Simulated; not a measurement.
The elements of this relaxed trial crystal are hidden behind letters.

```
lattice vectors (Å)
   4.8867    0.0000    0.0000
   0.0000    4.8867    0.0000
   0.0000    0.0000    4.8867
fractional positions
X 0.0000 0.0000 0.0000
Z 0.5000 0.0000 0.5000
Z 0.5000 0.5000 0.0000
Z 0.0000 0.5000 0.5000
Q 0.0000 0.5000 0.0000
Q 0.5000 0.5000 0.5000
Q 0.0000 0.0000 0.5000
Q 0.5000 0.0000 0.0000
```

All numbers below come from an electronic-structure code, DFT PBE, scalar-relativistic, plane waves, PAW. Plane waves to 420 eV, an 8×8×8 mesh through Γ for the 8-atom cell and 0.10 eV Gaussian smearing; no spin polarisation.

* Space group: Pm-3m (No. 221)
* Conventional cell: a = 4.887 Å
* Volume per atom: 14.59 Å³
* Density: 11.07 g/cm³
* Formation energy: −0.34 eV/atom
* Gap on the 8×8×8 mesh of the 8-atom cell: 0 eV (a metal)

Energies are uncorrected and count from the elements' standard states at the same level.

**Question.** X is a d-block element of period 5, Z is a d-block element of period 6 and Q is a p-block element of period 2. Which elements are they?

**Answer.** X = Cd, Z = Hg, Q = O, so the formula is CdHg3O4. Density times volume gives a mean mass of 11.07 × 14.59/1.6605 = 97.3 u per atom, and this set has 97.3 u. Cd is surrounded by 6 O at 2.44 Å; Hg has 6 O at 2.44 Å; around O on a site of symmetry 4/mmm lie 2 Cd at 2.44 Å and 4 Hg at 2.44 Å; 1 more site not described. Other sets within the hints have nearly the same mass, so mass alone doesn't settle it; this one was computed.

These runs have no spin–orbit coupling, which can matter for Hg. Symmetry constrained the relaxation, so the result can be a saddle point.

Wall-clock times with 8 atoms in the input, where recorded: PBE single point, 9 s; PBE cell relaxation (2 runs), 77 s to 2.2 min each. They ran on one thread of Intel Xeon at 2.5 GHz (Skylake/Cascade Lake). Launch command: `dft run input.yaml --threads 1 --pin off --max-ram 2560MiB --backend cpu --events-out ev --progress --plain --runs-dir out`. Each time covers all that its run computed. The hosts were shared with other jobs. The program was a development build.
